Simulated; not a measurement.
## SnP: from a trial structure to a relaxed crystal

Computed with an electronic-structure code, DFT PBE, scalar-relativistic, plane waves, PAW. Cutoff 420 eV, Γ-centred k mesh, Gaussian smearing, no spin polarisation in the final step.

The start puts SnP on the nickel arsenide structure type (P6_3/mmc, No. 194), with Sn in place of Ni, P in place of As, at a guessed volume.

```
Sn P
1.0
     4.29103    0.00000    0.00000
    -2.14552    3.71614    0.00000
     0.00000    0.00000    6.13005
Sn P
2 2
Cartesian
  0.0000 0.0000 0.0000
  0.0000 0.0000 3.0650
  0.0000 2.4774 1.5325
  2.1455 1.2387 4.5975
```

Cell and atoms relax at zero pressure; the relaxation can't lower the symmetry of the start.

The zero of energy is the elements' standard structures at the same level; no fitted shifts are applied.

Q: Which crystal results?

A: It keeps P6_3/mmc (No. 194). The result has the nickel arsenide (Sn on Ni sites) structure. Conventional cell: a = 3.869 Å, c = 6.877 Å. Around Sn lie 6 P at 2.82 Å; around P lie 6 Sn at 2.82 Å.

```cif
data_structure
_symmetry_space_group_name_H-M 'P6_3/mmc'
_symmetry_Int_Tables_number 194
_cell_length_a 3.8695
_cell_length_b 3.8695
_cell_length_c 6.8768
_cell_angle_alpha 90.000
_cell_angle_beta 90.000
_cell_angle_gamma 120.000
_cell_volume 89.17
loop_
_atom_site_label
_atom_site_type_symbol
_atom_site_symmetry_multiplicity
_atom_site_Wyckoff_symbol
_atom_site_fract_x
_atom_site_fract_y
_atom_site_fract_z
_atom_site_occupancy
Sn1 Sn 2 a 0.00000 0.00000 0.00000 1
P1 P 2 c 0.33333 0.66667 0.25000 1
```

Q: What are its volume, energy, density and gap?

A: The volume per atom is 22.29 Å³, the density is 5.57 g/cm³ and the energy over the elements is 0.04 eV/atom. The gap on the 12×12×8 mesh is 0 eV (a metal).

The final run used a 12×12×8 mesh on its 4-atom cell and 0.10 eV smearing. For metals, differences of a few meV/atom aren't resolved. Symmetry constrained the relaxation, so the result can be a saddle point. The steps took about 70 core-seconds in all.

Cost: 3 runs of about 1.2 core-minutes in all, on Intel Xeon 6975P-C (Granite Rapids) (shared hosts).